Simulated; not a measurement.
Trial structure of In5GaN6, not yet relaxed:

```cif
data_structure
_symmetry_space_group_name_H-M 'P-4m2'
_symmetry_Int_Tables_number 115
_cell_length_a 3.6588
_cell_length_b 3.6588
_cell_length_c 15.5228
_cell_angle_alpha 90.000
_cell_angle_beta 90.000
_cell_angle_gamma 90.000
_cell_volume 207.80
loop_
_atom_site_label
_atom_site_type_symbol
_atom_site_symmetry_multiplicity
_atom_site_Wyckoff_symbol
_atom_site_fract_x
_atom_site_fract_y
_atom_site_fract_z
_atom_site_occupancy
In1 In 2 f 0.50000 0.50000 0.16667 1
In2 In 2 e 0.00000 0.00000 0.33333 1
In3 In 1 c 0.50000 0.50000 0.50000 1
Ga1 Ga 1 a 0.00000 0.00000 0.00000 1
N1 N 2 g 0.50000 0.00000 0.25000 1
N2 N 2 g 0.00000 0.50000 0.41667 1
N3 N 2 g 0.50000 0.00000 0.91667 1
```

The calculation used an electronic-structure code, DFT PBE, scalar-relativistic, plane waves, PAW. Settings: cutoff 420 eV, Γ-centred mesh 6×6×1 on the computed 12-atom cell, Gaussian smearing of 0.10 eV; no spin polarisation.

Formation energies are uncorrected and refer to the elements' standard structures at the same level (N₂ as a molecule).

Task: Estimate its pressure, forces and energy as it stands.

Result: The pressure is -10.8 GPa (the mean over three directions, positive in compression), the largest force is 1.25 eV/Å, and the energy is +0.17 eV/atom against the elements. The shortest distance is 2.24 Å.

Task: Is it a good guess?

Result: A fair one: relaxing gains about 0.11 eV/atom (the start's value is from the coarse mesh, so the gain is rough) in 9 ionic steps and ends at +0.06 eV/atom on the finer mesh. The symmetry stays P-4m2 (No. 115). The volume per atom shrinks by 11.7 %, from 17.3 to 15.3 Å³. The shortest distance goes from 2.24 Å (Ga–N and In–N) to 2.03 Å (Ga–N). Conventional cell: a = 3.503 Å, c = 14.958 Å. In on a site of symmetry 2mm has 4 N at 2.18 Å; Ga has 4 N at 2.03 Å; N on its first site has 4 In at 2.18 Å; 4 more sites not described.

The last run used a 10×10×4 mesh (in the run's order of axes) for its 12-atom cell and Gaussian smearing of 0.10 eV. The relaxation can't lower the symmetry of the start, and the grade says only how near the guess is to its own end. Symmetry constrained the relaxation, so the result can be a saddle point.

Wall-clock times with 12 atoms in the input, where recorded: PBE single point (3 runs), 19 to 74 s each; PBE cell relaxation (2 runs), 1.8 to 9.2 min each. They ran on one thread of Intel Xeon at 2.5 GHz (Skylake/Cascade Lake). Launch command: `dft run input.yaml --threads 1 --pin off --max-ram 2560MiB --backend cpu --events-out ev --progress --plain --runs-dir out`. The times give a sense of scale, and aren't a controlled comparison. The hosts were shared, so the times are rough. The program was a development build.
